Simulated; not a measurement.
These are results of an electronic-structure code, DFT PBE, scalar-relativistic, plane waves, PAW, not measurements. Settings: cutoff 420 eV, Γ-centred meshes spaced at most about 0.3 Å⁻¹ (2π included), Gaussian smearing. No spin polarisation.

Temperature and zero-point effects are left out.

Compare these two cells of BeCd2Te3, each relaxed at this level.

A.

```
Be Cd Te
1.0
    -2.20049    6.64689    3.18977
     2.20049   -6.64689    3.18977
     2.20049    6.64689   -3.18977
Be Cd Te
1 2 3
Direct
  0.00391 0.00391 0.00000
  0.66256 0.00222 0.66035
  0.34187 0.00222 0.33965
  0.06950 0.22116 0.84834
  0.37282 0.22116 0.15166
  0.79933 0.29933 0.50000
```

B.

```
Be Cd Te
1.0
    -2.19711    2.19711    9.71426
     2.19711   -2.19711    9.71426
     2.19711    2.19711   -9.71426
Be Cd Te
1 2 3
Direct
  0.00000 0.00000 0.00000
  0.65846 0.65846 0.00000
  0.34154 0.34154 0.00000
  0.75000 0.25000 0.50000
  0.43419 0.93419 0.50000
  0.06581 0.56581 0.50000
```

**Question.** Which would you expect to be lower, and how large is the difference?

**Answer.** A is lower, by 24 meV/atom. A has Be and Cd ordered on zinc blende sites, space group Imm2 (No. 44), 31.1 Å³/atom and a gap of 1.13 eV on its mesh; B has Be and Cd ordered on zinc blende sites, space group I-4m2 (No. 119), 31.3 Å³/atom and a gap of 1.10 eV. In A, around Be lie 4 Te at 2.45–2.56 Å; Cd is surrounded by 4 Te at 2.84–2.86 Å; around Te on a site of symmetry m lie 1 Be at 2.45 Å and 3 Cd at 2.84–2.86 Å; 1 more site not described. In B, Be is surrounded by 4 Te at 2.54 Å; around Cd lie 4 Te at 2.83–2.84 Å; Te on a site of symmetry -4m2 has 4 Cd at 2.83 Å; 1 more site not described. Both come from invented guesses. The lowest form computed isn't among them: it has Be and Cd ordered on wurtzite sites, space group Cmc2_1 (No. 36), 30.9 Å³/atom and lies 14 meV/atom below the best shown.

Spin–orbit coupling, which can matter for Te, is left out. Kohn–Sham gaps at this level usually fall short of measured ones. The missing spin–orbit coupling can work the other way here. Cells relaxed within their symmetry can be saddle points. Some types were kept out of the candidates beforehand, so the set may lack a known form.
